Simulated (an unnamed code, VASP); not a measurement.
# MgF2: VASP beside the unnamed code

```
Mg F
1.0
     0.00000    2.49965    2.49965
     2.49965    0.00000    2.49965
     2.49965    2.49965    0.00000
Mg F
1 2
Direct
  0.00000 0.00000 0.00000
  0.25000 0.25000 0.25000
  0.75000 0.75000 0.75000
```

Alike in both runs: task electric field gradients; functional PBE; k mesh 14 × 14 × 14; occupations fermi-dirac, width 0.05 eV; no spin polarisation.

```csv
,VASP,unnamed code
version,VASP 6.6.1,unnamed code
potentials or method,"VASP PAW PBE potentials, release 64 (Mg, F), cutoff 520 eV","all-electron PAW with datasets made for the crystal, scalar-relativistic"
```

```tsv
	VASP	unnamed code	unnamed code less VASP
gap on the k mesh at the Fermi level (eV)	6.14	6.17	+0.029
pressure (GPa)	-0.9	0.0	+0.96
Vzz of the field gradient on the site that differs most (V/Å²)	0.0	0.0	+0.01
```

The unnamed code ran all-electron here, so the differences hold the error of VASP's frozen core and of both bases.

A k mesh can miss the band edges.
